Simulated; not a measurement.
An Al vacancy in zincblende AlAs, 63 atoms, charge −3

All numbers come from an electronic-structure code (PAW, plane waves, no spin–orbit coupling) at the single k point (¼, ¼, ¼) without its symmetry partners. The atoms were relaxed with PBEsol in a fixed cell; other functionals are single points on those atoms unless said otherwise. The valence top and gap of the host come from its small cell on a dense mesh, with the band extrema sought between the mesh points, lined up by the mean potential, PBEsol gap 1.34 eV, HSE06 gap 2.09 eV. The charge correction uses an assumed dielectric constant of 10.1.

Relaxed structure:

```cif
data_structure
_symmetry_space_group_name_H-M 'P 1'
_symmetry_Int_Tables_number 1
_cell_length_a 11.3482
_cell_length_b 11.3482
_cell_length_c 11.3482
_cell_angle_alpha 90.000
_cell_angle_beta 90.000
_cell_angle_gamma 90.000
_cell_volume 1461.44
loop_
_atom_site_label
_atom_site_type_symbol
_atom_site_fract_x
_atom_site_fract_y
_atom_site_fract_z
_atom_site_occupancy
Al1 Al 0.00078 0.99961 0.00029 1
Al2 Al 0.00021 0.99914 0.50107 1
Al3 Al 0.00012 0.50014 0.99984 1
Al4 Al 0.00044 0.49942 0.50007 1
Al5 Al 0.50110 0.99906 0.99985 1
Al6 Al 0.50044 0.99930 0.50011 1
Al7 Al 0.50046 0.49932 0.99991 1
Al8 Al 0.25248 0.25155 0.00190 1
Al9 Al 0.25812 0.25714 0.50935 1
Al10 Al 0.25151 0.74857 0.99969 1
Al11 Al 0.25589 0.74398 0.49276 1
Al12 Al 0.74981 0.25047 0.99970 1
Al13 Al 0.74512 0.25497 0.49265 1
Al14 Al 0.74894 0.74793 0.99964 1
Al15 Al 0.74197 0.74082 0.50686 1
Al16 Al 0.25245 0.00116 0.25232 1
Al17 Al 0.25142 0.99906 0.74938 1
Al18 Al 0.25783 0.50886 0.25764 1
Al19 Al 0.25580 0.49207 0.74485 1
Al20 Al 0.74942 0.99892 0.25117 1
Al21 Al 0.74884 0.99886 0.74874 1
Al22 Al 0.74495 0.49201 0.25561 1
Al23 Al 0.74176 0.50622 0.74164 1
Al24 Al 0.00196 0.25124 0.25216 1
Al25 Al 0.00001 0.25047 0.74915 1
Al26 Al 0.99997 0.74878 0.25112 1
Al27 Al 0.99966 0.74791 0.74858 1
Al28 Al 0.50995 0.25699 0.25750 1
Al29 Al 0.49308 0.25472 0.74470 1
Al30 Al 0.49290 0.74386 0.25554 1
Al31 Al 0.50723 0.74101 0.74152 1
As1 As 0.12625 0.12513 0.12587 1
As2 As 0.12628 0.12526 0.62453 1
As3 As 0.12604 0.62405 0.12574 1
As4 As 0.12768 0.62418 0.62489 1
As5 As 0.62497 0.12509 0.12564 1
As6 As 0.62523 0.12668 0.62476 1
As7 As 0.62510 0.62409 0.12737 1
As8 As 0.60780 0.60686 0.60752 1
As9 As 0.37688 0.37602 0.12909 1
As10 As 0.38946 0.38858 0.61514 1
As11 As 0.37589 0.87494 0.12560 1
As12 As 0.37552 0.87238 0.62478 1
As13 As 0.87596 0.37502 0.12561 1
As14 As 0.87325 0.37474 0.62479 1
As15 As 0.87493 0.87408 0.12482 1
As16 As 0.87337 0.87255 0.62332 1
As17 As 0.37702 0.12846 0.37649 1
As18 As 0.37601 0.12478 0.87572 1
As19 As 0.38947 0.61411 0.38932 1
As20 As 0.37564 0.62413 0.87298 1
As21 As 0.87581 0.12461 0.37574 1
As22 As 0.87509 0.12408 0.87459 1
As23 As 0.87334 0.62407 0.37520 1
As24 As 0.87342 0.62252 0.87324 1
As25 As 0.12933 0.37581 0.37645 1
As26 As 0.12570 0.37494 0.87570 1
As27 As 0.12574 0.87500 0.37576 1
As28 As 0.12509 0.87383 0.87457 1
As29 As 0.61517 0.38852 0.38927 1
As30 As 0.62516 0.37445 0.87296 1
As31 As 0.62501 0.87213 0.37524 1
As32 As 0.62355 0.87248 0.87326 1
```

Chemical potentials μ are those of reference phases of the elements at zero temperature by the same functional (the usual solids, diamond for C, grey Sn, and the molecules H2, N2, O2, F2, Cl2, Br2 and S8).

```csv
functional,E(defect) − E(host) − Σ nμ + q·E_VBM (eV),monopole (eV),alignment (eV),formation energy at E_F = VBM (eV),moment (μB),"wall time, shared host"
PBEsol,4.44,1.60,-0.02,6.02,0 (no spin),7.7 s on NVIDIA H100 (relaxation)
HSE06,6.15,1.60,0.03,7.78,0 (no spin),39 s on NVIDIA H100
```

Problem. How does the monopole term follow by hand for this cubic cell?

Solution. q²·α·e²/(4πε₀)/(2εL) with the Madelung constant α = 2.837 and e²/4πε₀ = 14.40 eV·Å: 9 × 2.837 × 14.40 / (2 × 10.1 × 11.348) = 1.60 eV.

HSE06 one-electron levels near the gap (the ten most localised at most), from the host's valence top, not corrected for the charge's images:

```csv
level (eV),spin,filling,atoms sharing it,element of the atom with most weight
-0.13,both,2.00,7.1,As
0.24,both,2.00,9.2,As
0.24,both,2.00,9.2,As
```

All elements are taken at their own reference at once; growth conditions shift these energies, within the limits that competing phases set.

One k point and a cell of this size can leave errors of several tenths of an eV in such numbers.

The four As atoms around the vacancy relax inward, one more than the other three. By electron count, the triply negative charge fills all their dangling-bond orbitals, so no Jahn-Teller drive remains and tetrahedral symmetry would be expected. The trigonal distortion, like the split of the upper levels into a singlet and a pair, probably comes from the single k point, which singles out the same body diagonal. The levels' As character fits anion dangling bonds, but they lie too close to the valence top, or below it, to establish bound gap states.

The formation energy at the valence top rises from 6.02 eV in PBEsol to 7.78 eV in HSE06, probably in large part because a deeper valence edge counts three times at this charge. That does not make the vacancy rarer in n-type material: its energy falls three times as fast as the Fermi level rises, and HSE06 has the wider gap. Without other charge states, neither acceptor transition levels nor the Fermi-level range of this charge state follows.
